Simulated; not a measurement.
All numbers below come from an electronic-structure code, DFT PBE, scalar-relativistic, plane waves, PAW. Several structures of Si₃Bi₂Te₂ from a search were relaxed, and the powder pattern of one of them was computed from 10° to 70° in 2θ (λ = 1.5406 Å).

Cu Kα1 powder pattern (kinematic, no thermal factors).
| 2θ (°) | relative intensity |
| --- | --- |
| 14.05 | 8 |
| 17.06 | 3 |
| 22.04 | 100 |
| 26.23 | 13 |
| 28.31 | 41 |
| 31.36 | 72 |
| 34.51 | 5 |
| 36.16 | 68 |
| 39.05 | 1 |
| 42.75 | 55 |
| 43.05 | 1 |
| 44.94 | 27 |
| 47.32 | 2 |
| 48.87 | 1 |
| 50.60 | 23 |
| 52.78 | 4 |
| 53.97 | 28 |
| 54.22 | 3 |
| 58.57 | 5 |
| 58.99 | 34 |
| 63.36 | 16 |
| 63.98 | 2 |
| 65.44 | 9 |
| 67.95 | 12 |
| 69.97 | 4 |

Problem. Which structure gives it?
A.

Space group P6/mmm (No. 191). a = 5.126 Å, b = 5.126 Å, c = 7.951 Å, α = 90.00°, β = 90.00°, γ = 120.00°
| atom | site | symmetry | x | y | z |
| --- | --- | --- | --- | --- | --- |
| Si | 3f | mmm | 0.5000 | 0.0000 | 0.0000 |
| Bi | 2e | 6mm | 0.0000 | 0.0000 | 0.7672 |
| Te | 2d | -6m2 | 0.3333 | 0.6667 | 0.5000 |

B.

Space group I4/mmm (No. 139). a = 5.700 Å, b = 5.700 Å, c = 12.598 Å, α = 90.00°, β = 90.00°, γ = 90.00°
| atom | site | symmetry | x | y | z |
| --- | --- | --- | --- | --- | --- |
| Si | 2b | 4/mmm | 0.5000 | 0.5000 | 0.0000 |
| Si | 4e | 4mm | 0.0000 | 0.0000 | 0.3036 |
| Bi | 4c | mmm. | 0.0000 | 0.5000 | 0.0000 |
| Te | 4d | -4m2 | 0.0000 | 0.5000 | 0.2500 |

C.

Space group Fmm2 (No. 42). a = 7.848 Å, b = 12.307 Å, c = 9.262 Å, α = 90.00°, β = 90.00°, γ = 90.00°
```
atom  site  symmetry       x       y       z
  Si    4a       mm2  0.5000  0.0000  0.0146
  Si    8c       m.. 0.0000  0.2998  0.0190
  Bi    8d       .m. 0.3056  0.0000  0.7640
  Te    8b       ..2  0.2500  0.2500  0.7112
```

Solution. B. Its strongest line, at 2θ = 22.04°, has d = λ/(2 sin θ) = 4.031 Å and is the (1 1 0) reflection of the conventional I4/mmm cell with a = 5.700 Å, c = 12.598 Å. The others have their strongest lines at 19.1° (Fmm2); 30.2° (P6/mmm). In energy it lies 84 meV/atom above the lowest of those shown.

These are computed cells and needn't be stable.

Cost: 3 of the runs behind this (PBE cell relaxation; inputs of 7 atoms) took 45 s to 3.8 min of wall time each, on one thread of Intel Xeon Platinum 8488C (Sapphire Rapids). Launch command: `dft run input.yaml --threads 1 --pin off --max-ram 2560MiB --backend cpu --events-out ev --progress --plain --runs-dir out`. The hosts were shared, so the times are rough. The program was a development build.
